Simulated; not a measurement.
Input file of a DFT run on SrC2 with the program:

```yaml
crystal:
  lattice:
    - [-4.1233011145, 4.1233011145, 6.8050377156]
    - [2.0616505572, -2.0616505572, 3.4025188578]
    - [2.0616505572, 2.0616505572, -3.4025188578]
  atoms:
    - { symbol: Sr, position: [-0.0229445256, 0.0064030124, -0.0023443559] }
    - { symbol: C, position: [0.1949607814, 0.4091877276, 0.0126158801] }
    - { symbol: C, position: [0.2786060093, 0.6269413511, 0.0268838974] }
    - { symbol: Sr, position: [0.5153004376, -0.0079915681, -0.0050210944] }
    - { symbol: C, position: [0.6930283731, 0.3718516134, -0.022161549] }
    - { symbol: C, position: [0.7632511018, 0.5345347089, -0.1077112253] }
basis:
  ecutwfc: 420
  ecutrho_ratio: 4
kpoints:
  mp_grid: { grid: [7, 7, 7] }
hamiltonian:
  xc: pbe
scf:
  occupations: { method: gaussian, width: 0.05 }
output:
  forces: true
  stress: true
  eigenvalues: true
relax:
  f_tol: 0.02
  max_steps: 80
  cell: { stress_tol: 0.2 }
```

Launched as:
```sh
dft run input.yaml --threads 2 --pin off --max-ram 2662MiB --backend cpu --events-out ev --progress --plain --runs-dir out
```

The compound is reported in the structure type of the start.

Task: About how long does the run take on 2 threads of AMD EPYC 9R45 96-Core Processor (Zen 5), on a shared host, and how much memory does it need?

Result: About 3.6 min, with a peak of 0.76 GiB.

The output:

```
Pseudopotentials: kind: paw
Pseudopotential: Sr, paw, valence charge 10, recommended cutoff 420 eV (normal), Sr.paw
Pseudopotential: C, paw, valence charge 4, recommended cutoff 420 eV (normal), C.paw
Crystal: 6 atoms, lattice volume = 115.697 Å³
Basis set: ecut = 420 eV, 2289 PW (Γ), exchange–correlation on 120×60×60 points (8 copies of the dense FFT grid, shifted against one another)
Bands: 24, of which v1, the nominal top of the filled ones, is band 18 counted from 1 (17 counted from 0)
Symmetry: 1 space group operations
Space group: P1 (ITA 1), of the structure as read, at distance tolerance 4.9e-5 Å
k-points: 172 of 343 (time reversal used)
Initial density: superposition of atomic densities (neutral atoms: chi_scale 0, normalization atom), corrected by the library's trained network
Initial wavefunctions: pseudopotential atomic-orbital guess
Functional: x = pbe(κ = 0.804, μ = 0.21951), c = pbe(β = 0.06672)
```

```
SCF iter   1: F=—  HF=-8091.493820 eV  |F-HF|=—  |Δ(HF+E_count)|=         —  Δρ=2.81e-3  dr2=1.85e-2  ethr=1.77e-3  ⟨swp⟩=10.1  Hψ=28036  notcnv=0  defer=21
SCF iter   2: F=—  HF=-8091.495703 eV  |F-HF|=—  |Δ(HF+E_count)|=   1.88e-3  Δρ=1.38e-3  dr2=3.80e-3  ethr=5.13e-5  ⟨swp⟩=2.3  Hψ=8259  notcnv=0  defer=89
SCF iter   3: F=—  HF=-8091.496398 eV  |F-HF|=—  |Δ(HF+E_count)|=   6.94e-4  Δρ=4.52e-4  dr2=5.17e-4  ethr=1.05e-5  ⟨swp⟩=2.3  Hψ=5321  notcnv=0  defer=89
SCF iter   4: F=—  HF=-8091.496395 eV  |F-HF|=—  |Δ(HF+E_count)|=   3.37e-6  Δρ=1.11e-4  dr2=1.68e-5  ethr=1.44e-6  ⟨swp⟩=2.8  Hψ=6381  notcnv=0  defer=89
SCF iter   5: F=—  HF=-8091.496403 eV  |F-HF|=—  |Δ(HF+E_count)|=   8.67e-6  Δρ=2.69e-5  dr2=9.69e-7  ethr=4.66e-8  ⟨swp⟩=2.2  Hψ=6575  notcnv=0  defer=107
SCF iter   6: F=-8091.496404 eV  HF=-8091.496404 eV  |F-HF|=3.37e-8  |Δ(HF+E_count)|=   1.01e-6  Δρ=6.34e-6  dr2=6.60e-8  ethr=2.78e-10  ⟨swp⟩=13.2  Hψ=25820  notcnv=0
SCF 1 converged in 6 iterations: F = -8091.496404 eV  dr2 = 6.60e-8
relax step   1: F+E_penalty+E_count = -8091.49640427 eV  Δ(F+E_penalty+E_count) = +0.000e0 eV  max|allowed force component| = 5.725e0 eV/Å  Δτ_max = 0.0000 Å  P = -2.014 GPa  Ω = 115.697 Å³  (6 SCF iters, dr2 threshold 1.00e-7 eV, accepted)
SCF iter   1: F=—  HF=-8092.035679 eV  |F-HF|=—  |Δ(HF+E_count)|=         —  Δρ=1.62e-2  dr2=2.37e-1  ethr=6.79e-4  ⟨swp⟩=1.3  Hψ=32657  notcnv=0
SCF iter   2: F=—  HF=-8091.979350 eV  |F-HF|=—  |Δ(HF+E_count)|=   5.63e-2  Δρ=7.36e-3  dr2=3.75e-2  ethr=6.59e-4  ⟨swp⟩=2.9  Hψ=6816  notcnv=0
...
SCF 2 converged in 8 iterations: F = -8091.978311 eV  dr2 = 2.52e-7
SCF 3 converged in 8 iterations: F = -8092.035835 eV  dr2 = 1.89e-7
SCF 4 converged in 7 iterations: F = -8092.087073 eV  dr2 = 5.35e-7
SCF 5 converged in 7 iterations: F = -8092.098852 eV  dr2 = 1.79e-7
SCF 6 converged in 5 iterations: F = -8092.099380 eV  dr2 = 1.64e-7
SCF 7 converged in 6 iterations: F = -8092.104966 eV  dr2 = 8.95e-11
SCF 8 converged in 6 iterations: F = -8092.105465 eV  dr2 = 1.25e-8
SCF 9 converged in 9 iterations: F = -8092.104351 eV  dr2 = 6.41e-11
...
SCF iter   2: F=—  HF=-8092.108594 eV  |F-HF|=—  |Δ(HF+E_count)|=   4.97e-5  Δρ=6.82e-5  dr2=5.02e-7  ethr=5.22e-9  ⟨swp⟩=2.6  Hψ=7286  notcnv=0
SCF iter   3: F=—  HF=-8092.108598 eV  |F-HF|=—  |Δ(HF+E_count)|=   4.42e-6  Δρ=2.71e-6  dr2=2.95e-9  ethr=1.40e-9  ⟨swp⟩=2.0  Hψ=5853  notcnv=0
SCF iter   4: F=-8092.108598 eV  HF=-8092.108598 eV  |F-HF|=1.74e-10  |Δ(HF+E_count)|=   4.79e-9  Δρ=7.42e-7  dr2=2.62e-10  ethr=2.67e-12  ⟨swp⟩=8.5  Hψ=21465  notcnv=0
SCF 26 converged in 4 iterations: F = -8092.108598 eV  dr2 = 2.62e-10
```

```
SCF converged after 4 iterations
Free energy (F): -8092.108598 eV
E sigma→0 (E₀):  -8092.108598 eV
Fermi energy:    5.478224 eV
--- Forces (eV/Å), atoms counted from 1 ---
  atom   1  Sr     0.00028423     0.00345419     0.00244665
  atom   2  C     -0.00244805     0.00254680     0.00311351
  atom   3  C      0.00368126     0.00209946    -0.00169063
  atom   4  Sr    -0.00018775    -0.00359398    -0.00157930
  atom   5  C     -0.00286639    -0.00163635     0.00321475
  atom   6  C      0.00153660    -0.00287008    -0.00550399
--- Stress (GPa, compression-positive) ---
        0.023978      -0.031198       0.069037
       -0.031198       0.015091      -0.022662
        0.069036      -0.022662       0.008363
  P = ⅓ Tr σ = 0.0158 GPa (0.158 kbar)
--- Relaxed structure (24 steps of the walk, 17 accepted, 2 SCFs on fresh bases) ---
  F+E_penalty+E_count = -8092.10859824 eV   max|allowed force component| = 5.504e-3 eV/Å   (the final SCF, on the basis selected at the relaxed cell)
  cell:  # Å, volume = 116.3145 Å³
    - [-3.98570, 3.78723, 6.39086]
    - [2.19011, -2.32549, 3.57664]
    - [1.94645, 2.27909, -3.45711]
  atoms:
    - { symbol: Sr, position: [-0.01303, -0.00990, -0.01642] }
    - { symbol: C, position: [0.20779, 0.38747, -0.00188] }
    - { symbol: C, position: [0.26610, 0.59266, -0.03117] }
    - { symbol: Sr, position: [0.48709, -0.00982, -0.01616] }
    - { symbol: C, position: [0.70792, 0.38758, -0.00157] }
    - { symbol: C, position: [0.76634, 0.59294, -0.03054] }
```

In short (PBE): final volume 19.39 Å³/atom, energy lowered by 102.0 meV/atom, pressure 0.0 GPa, gap on the mesh 2.04 eV.

Total energies depend on the potentials used, so only differences within one code and one set of settings carry meaning.

Semilocal functionals underestimate band gaps, commonly by a third or more.
